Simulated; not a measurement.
Theory: DFT PBE, scalar-relativistic, plane waves, PAW. Settings: cutoff 420 eV, Γ-centred meshes spaced at most about 0.3 Å⁻¹, and about 0.25 Å⁻¹ or finer for metals (2π included), Gaussian smearing. Spin is collinear in cells that carry moments; the others ran without spin or lost their moments.

Temperature and zero-point effects are left out.

Question: Order these relaxed structures of Ir3O by energy, lowest first, with the energy over the lowest of them.
A.
(parallel moments up to 0.9 μB)
```cif
data_structure
_symmetry_space_group_name_H-M 'P4/mmm'
_symmetry_Int_Tables_number 123
_cell_length_a 3.8399
_cell_length_b 3.8399
_cell_length_c 3.7689
_cell_angle_alpha 90.000
_cell_angle_beta 90.000
_cell_angle_gamma 90.000
_cell_volume 55.57
loop_
_atom_site_label
_atom_site_type_symbol
_atom_site_symmetry_multiplicity
_atom_site_Wyckoff_symbol
_atom_site_fract_x
_atom_site_fract_y
_atom_site_fract_z
_atom_site_occupancy
Ir1 Ir 1 c 0.50000 0.50000 0.00000 1
Ir2 Ir 2 e 0.00000 0.50000 0.50000 1
O1 O 1 a 0.00000 0.00000 0.00000 1
```

B.
(no moments)
```cif
data_structure
_symmetry_space_group_name_H-M 'P6/mmm'
_symmetry_Int_Tables_number 191
_cell_length_a 4.3802
_cell_length_b 4.3802
_cell_length_c 3.7298
_cell_angle_alpha 90.000
_cell_angle_beta 90.000
_cell_angle_gamma 120.000
_cell_volume 61.97
loop_
_atom_site_label
_atom_site_type_symbol
_atom_site_symmetry_multiplicity
_atom_site_Wyckoff_symbol
_atom_site_fract_x
_atom_site_fract_y
_atom_site_fract_z
_atom_site_occupancy
Ir1 Ir 1 b 0.00000 0.00000 0.50000 1
Ir2 Ir 2 c 0.33333 0.66667 0.00000 1
O1 O 1 a 0.00000 0.00000 0.00000 1
```

C.
(no moments)
```cif
data_structure
_symmetry_space_group_name_H-M 'Im-3m'
_symmetry_Int_Tables_number 229
_cell_length_a 4.9485
_cell_length_b 4.9485
_cell_length_c 4.9485
_cell_angle_alpha 90.000
_cell_angle_beta 90.000
_cell_angle_gamma 90.000
_cell_volume 121.18
loop_
_atom_site_label
_atom_site_type_symbol
_atom_site_symmetry_multiplicity
_atom_site_Wyckoff_symbol
_atom_site_fract_x
_atom_site_fract_y
_atom_site_fract_z
_atom_site_occupancy
Ir1 Ir 6 b 0.50000 0.00000 0.00000 1
O1 O 2 a 0.00000 0.00000 0.00000 1
```

Answer: A (0 meV/atom), C (19 meV/atom), B (98 meV/atom). Forms: A P4/mmm; C Im-3m; B P6/mmm. Counting Ir atoms around O (those within 1.25 times the shortest such distance or 1.15 times the sum of covalent radii; the shortest distance is added where it is long for a bond): A has O 12 from 2.7 Å; C has O 6 from 2.5 Å; B has O 2. All come from invented guesses. The lowest form computed isn't among them: it has space group P-6m2 (No. 187), 12.9 Å³/atom and lies 0.85 eV/atom below the best shown. Even the lowest of the cells shown lies +1.19 eV/atom against the elements.

The k mesh leaves some 4 meV/atom of noise in the energy of each metallic cell. Spin–orbit coupling, which can matter for Ir, is left out. In Im-3m, P6/mmm an odd number of electrons in the primitive cell allows no gap without spin; a larger cell or a magnetic state could open one. Another magnetic order may lie lower. Cells relaxed within their symmetry can be saddle points. Some types were kept out of the candidates beforehand, so the set may lack a known form.
